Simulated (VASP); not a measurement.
# From VASP inputs to the unnamed code: AlP (distorted zincblende)

INCAR

```
PREC = Accurate
NBANDS = 11
GGA = PS
ENCUT = 520
LASPH = .TRUE.
SIGMA = 0.02
IBRION = -1
LWAVE = .FALSE.
NSW = 0
ISMEAR = -1
LREAL = .FALSE.
EDIFF = 1E-7
ISIF = 2
LCHARG = .FALSE.
NELM = 120
```

KPOINTS

```
KPOINTS created by Atomic Simulation Environment
0
Gamma
6 6 6
0 0 0
```

POSCAR

```
Al P
 1.0000000000000000
    -0.0585000000000000    2.7143999999999999    2.6497999999999999
     2.7568999999999999   -0.0731000000000000    2.6644000000000001
     2.7601000000000000    2.7322000000000002   -0.0764000000000000
 Al  P
   1   1
Cartesian
  2.7402596999999997  0.0497383600000000  2.6213269400000003
  1.4618068799999999  1.3468481999999999  1.2420218800000000
```

VASP ran with the recommended PBE PAW datasets (8 valence electrons in the cell).

Problem. Translate these files to an unnamed-code input.

Solution. 

```yaml
crystal:
  lattice:
    - [-0.0585, 2.7144, 2.6498]
    - [2.7569, -0.0731, 2.6644]
    - [2.7601, 2.7322, -0.0764]
  atoms:
    - { symbol: Al, position: [0.0173, 0.9674, 0.0269] }
    - { symbol: P, position: [0.221, 0.2544, 0.2802] }
kpoints:
  mp_grid: { grid: [6, 6, 6] }
hamiltonian:
  xc: pbesol
scf:
  occupations: { method: fermi_dirac, width: 0.02 }
  n_extra_bands: 4
output:
  forces: true
  stress: true
  eigenvalues: true
```

Other inputs would serve too.

|  | VASP | unnamed code |
| --- | --- | --- |
| gap between bands v and c on the k mesh | 0.85 eV | 0.85 eV |
| least direct gap on the k mesh | 2.45 eV | 2.45 eV |
| pressure | -0.1 GPa | -0.2 GPa |
| largest force | 1.40 eV/Å | 1.41 eV/Å |

Datasets and cutoffs are each program's own. VASP's cell holds 8 valence electrons and the unnamed code's 8. The unnamed code's stress includes a Pulay correction; VASP's doesn't.

Cost: the PBEsol single point behind this (2 atoms in its input) took 34 s of wall time on one MPI rank of Intel Xeon Platinum 8488C. The command was `mpirun -np 1 vasp_std`. The host was shared, so the time is rough.
